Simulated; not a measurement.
# Structure search for Zn2CdTe3

The calculation used an electronic-structure code, DFT PBE, scalar-relativistic, plane waves, PAW. Settings: cutoff 420 eV, Γ-centred meshes spaced at most about 0.3 Å⁻¹, and about 0.25 Å⁻¹ or finer for metals (2π included), Gaussian smearing. No spin polarisation.

Energies over the elements count from the elements' standard structures at the same level, with no fitted energy shifts.

Temperature and zero-point effects are left out. The comparison covers the computed candidates alone. For metals, differences of a few meV/atom aren't resolved. Spin–orbit coupling, which can matter for Te, is left out. Kohn–Sham gaps at this level usually fall short of measured ones. The missing spin–orbit coupling can work the other way here. The reference form of Te is held partly by dispersion forces, which this level lacks.

Invented guesses were relaxed alike, and ends that match in structure were merged. ΔE counts from the first row. Coordination counts Te atoms around Cd and Zn (those within 1.25 times the shortest such distance or 1.15 times the sum of covalent radii, 1.27 where that leaves under three; a plus sign parts nearer from farther groups; the shortest distance is added where it exceeds 1.18 times the sum of covalent radii). The ends were matched against large subsets of the Crystallography Open Database and the Materials Project, so a missing match doesn't prove that a structure is unreported.

```
#                            reached from  type and space group  atoms  Å³/atom            coordination  ΔE (meV/atom)  gap on mesh (eV)  in databases
1  Zn and Cd ordered on zinc blende sites        P3m1 (No. 156)      6     31.7              Zn 4, Cd 4              0              0.71      no match
2     Zn and Cd ordered on wurtzite sites        P3m1 (No. 156)     12     31.7              Zn 4, Cd 4              5              0.71      no match
3     Zn and Cd ordered on wurtzite sites      P6_3mc (No. 186)     12     31.7              Zn 4, Cd 4              5              0.73      no match
4    Zn and Cd ordered on rock salt sites      I4/mmm (No. 139)      6     25.7              Zn 6, Cd 6            262              0.00      no match
5                             random cell         P4mm (No. 99)      6     36.5            Zn 1+2, Cd 5            507              0.00      no match
6                             random cell      I4/mmm (No. 139)      6     28.2  Zn 5, Cd 12 from 3.9 Å            561              0.00      no match
7                             random cell        R-3m (No. 166)      6     31.2              Zn 3, Cd 6            622              0.00      no match
8                  HoCo3Ni2 type (P6/mmm)      P6/mmm (No. 191)      6     29.2  Zn 6, Cd 12 from 4.1 Å            623              0.00      no match
9                             random cell      P6/mmm (No. 191)      6     46.0   Zn 6 from 4.1 Å, Cd 6            845              0.00      no match
```

The lowest: Space group P3m1 (No. 156), trigonal, a = 4.467 Å, c = 11.001 Å. Zn on its first site is surrounded by 4 Te at 2.67–2.71 Å; around Zn on its second site lie 4 Te at 2.68–2.71 Å; Cd has 4 Te at 2.81–2.85 Å; Te on its first site has 1 Zn at 2.67 Å and 3 Cd at 2.81 Å; around Te on its second site lie 3 Zn at 2.71 Å and 1 Cd at 2.85 Å; 1 more site not described. Its energy over the elements is −0.449 eV/atom. It lies below the elements, which doesn't yet make it stable against other compounds or structures. An observed structure of this formula, if there is one, may be missing.

```
CELL_PARAMETERS angstrom
4.46729 0.00000 0.00000
-2.23365 3.86879 0.00000
0.00000 0.00000 11.00101
ATOMIC_POSITIONS crystal
Zn 0.00000 0.00000 0.00727
Zn 0.66667 0.33333 0.32716
Cd 0.33333 0.66667 0.66307
Te 0.00000 0.00000 0.76450
Te 0.33333 0.66667 0.40423
Te 0.66667 0.33333 0.08377
```

The second: Space group P3m1 (No. 156), trigonal, a = 4.458 Å, c = 22.112 Å. Around Zn on its first site lie 4 Te at 2.68–2.71 Å; Zn on its second site is surrounded by 4 Te at 2.68–2.71 Å; Cd on its first site is surrounded by 4 Te at 2.81–2.85 Å; Te on its first site has 4 Zn at 2.68–2.71 Å; 8 more sites not described. Counting Te atoms around Cd and Zn, the first and the second both have Zn 4, Cd 4. Cells relaxed within their symmetry can be saddle points.

Space group P3m1 (No. 156). a = 4.458 Å, b = 4.458 Å, c = 22.112 Å, α = 90.00°, β = 90.00°, γ = 120.00°
```
atom  site  symmetry       x       y       z
  Zn    1b       3m.  0.3333  0.6667  0.0017
  Zn    1c       3m.  0.6667  0.3333  0.1617
  Zn    1c       3m.  0.6667  0.3333  0.5013
  Zn    1c       3m.  0.6667  0.3333  0.8413
  Cd    1b       3m.  0.3333  0.6667  0.3339
  Cd    1b       3m.  0.3333  0.6667  0.6735
  Te    1b       3m.  0.3333  0.6667  0.1231
  Te    1b       3m.  0.3333  0.6667  0.4629
  Te    1b       3m.  0.3333  0.6667  0.8025
  Te    1c       3m.  0.6667  0.3333  0.2828
  Te    1c       3m.  0.6667  0.3333  0.6225
  Te    1c       3m.  0.6667  0.3333  0.9628
```

Some structure types and database cells were kept out of the candidates from the start, so a known form may be missing.
